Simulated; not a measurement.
Input

```yaml
crystal:
  lattice:
    - [0.0, 2.0259540384, 2.0259540384]
    - [2.0259540384, 0.0, 2.0259540384]
    - [2.0259540384, 2.0259540384, 0.0]
  atoms:
    - { symbol: Rh, position: [0.0, 0.0, 0.0] }
hamiltonian:
  xc: blyp
  pseudopotentials:
    kind: paw
    paw:
      Rh: "pseudopotentials/Rh.paw"
basis:
  ecutwfc: 420
  fft_grid_basis: typed
kpoints:
  mp_grid: { grid: [23, 23, 23], shift: [0, 0, 0] }
magnetization:
  spin_polarized: false
scf:
  occupations: { method: fermi_dirac, width: 0.1 }
output:
  stress: true
```

and its output:

```
Engine: dft, x86_64-unknown-linux-gnu
Pseudopotentials: kind: paw
Pseudopotential: Rh, paw, valence charge 17, recommended cutoff 420 eV (normal) 
Functional definition: BLYP
  parameter beta = 0.0042
  parameter a = 0.04918
  parameter b = 0.132
  parameter c = 0.2533
  parameter d = 0.349
  exchange = b88_x(beta = beta)
  correlation = lyp_c(a = a, b = b, c = c, d = d)
Crystal: 1 atoms, lattice volume = 16.631 Å³
Basis set: ecut = 420 eV, 331 PW (Γ), exchange–correlation on 40×40×40 points (8 copies of the dense FFT grid, shifted against one another)
Bands: 13, of which v1, the nominal top of the filled ones, is band 9 counted from 1 (8 counted from 0)
Symmetry: 48 space group operations
Space group: Fm-3m (ITA 225), of the structure as read, at distance tolerance 2.6e-5 Å
k-points: 364 of 12167
Non-local potential: Rh, projectors of the file, l = 0: 3, l = 1: 2, l = 2: 2, l = 3: 1
PAW form: soft (Blöchl's): semilocal exchange-correlation on the pseudo side does not see the compensation charge
PAW frozen core: Rh, regenerated for the run's functional, and the local potential with it (the file was generated under x = pbe(κ = 0.804, μ = 0.2195149727645171), c = pbe(β = 0.06672455060314922))
PAW one-centre angular grid: Rh, 590 points (default); XC on 64 Gauss nodes
Initial density: superposition of atomic densities (neutral atoms: chi_scale 0, normalization atom), corrected by the library's trained network
Initial wavefunctions: pseudopotential atomic-orbital guess
Functional: x = b88, c = lyp
SCF iter   1: F=—  HF=-6417.029871 eV  |F-HF|=—  |Δ(HF+E_count)|=         —  Δρ=1.41e-2  dr2=3.38e-2  ethr=1.77e-3  ⟨swp⟩=5.0  Hψ=26004  notcnv=0
SCF iter   2: F=—  HF=-6417.022750 eV  |F-HF|=—  |Δ(HF+E_count)|=   7.12e-3  Δρ=5.30e-3  dr2=4.03e-3  ethr=1.99e-4  ⟨swp⟩=1.1  Hψ=7671  notcnv=0
SCF iter   3: F=—  HF=-6417.023275 eV  |F-HF|=—  |Δ(HF+E_count)|=   5.25e-4  Δρ=1.64e-3  dr2=1.84e-4  ethr=2.37e-5  ⟨swp⟩=2.4  Hψ=6169  notcnv=0
SCF iter   4: F=—  HF=-6417.023513 eV  |F-HF|=—  |Δ(HF+E_count)|=   2.38e-4  Δρ=1.31e-4  dr2=1.16e-6  ethr=1.08e-6  ⟨swp⟩=2.9  Hψ=7898  notcnv=0
SCF iter   5: F=—  HF=-6417.023516 eV  |F-HF|=—  |Δ(HF+E_count)|=   2.65e-6  Δρ=1.82e-5  dr2=5.64e-8  ethr=6.81e-9  ⟨swp⟩=2.3  Hψ=6835  notcnv=0
SCF iter   6: F=-6417.023516 eV  HF=-6417.023516 eV  |F-HF|=8.00e-11  |Δ(HF+E_count)|=   9.56e-9  Δρ=1.42e-6  dr2=2.82e-10  ethr=3.32e-10  ⟨swp⟩=2.2  Hψ=15672  notcnv=0
SCF 1 converged in 6 iterations: F = -6417.023516 eV  dr2 = 2.82e-10
SCF converged after 6 iterations
Free energy (F): -6417.023516 eV
Harris-Foulkes:  -6417.023516 eV  (|F-HF|=8.00e-11)
Internal energy: -6416.960212 eV  (E = F + TS)
E sigma→0 (E₀):  -6416.991864 eV
Entropy (-TS):   -0.063304 eV (-63.304 meV/atom)
Fermi energy:    17.889514 eV
--- Per-component energies (eV) ---
  E_band       = -149.879937
  E_kinetic    = 569.783668
  E_local      = -1798.846157  (includes V_loc(G=0)·N_el)
  E_nonlocal   = 355.412706
  E_hartree    = 632.839123
  E_xc         = -217.027091
  E_vxc        = -271.502830  (∫ρ·V_xc dr)
  E_paw        = -3604.778342  (= ΣΔE_a)
  E_vpaw       = -270.405558  (= ΣTr[D̂ρ^β])
  E_aug_tail   = 0.000820  (compensation charges beyond the density's cutoff)
  E_ewald      = -2354.433010
  E_core_change = 0.088071  (= ΣΔE_core)
  E_smearing   = -0.063304  (= −TS)
  E_closure    = -0.000000  (closes the sum)
  Σ components = -6417.023516   (vs F -6417.023516, Δ=0.00e0)
--- Stress (GPa, compression-positive) ---
      -17.763359       0.000000       0.000000
        0.000000     -17.763359       0.000000
       -0.000000      -0.000000     -17.763359
  P = ⅓ Tr σ = -17.7634 GPa (-177.634 kbar)
```

A run of the BLYP equation of state behind this took 0.88 s (wall time) on 4 threads (processor not recorded). The program was a development build.
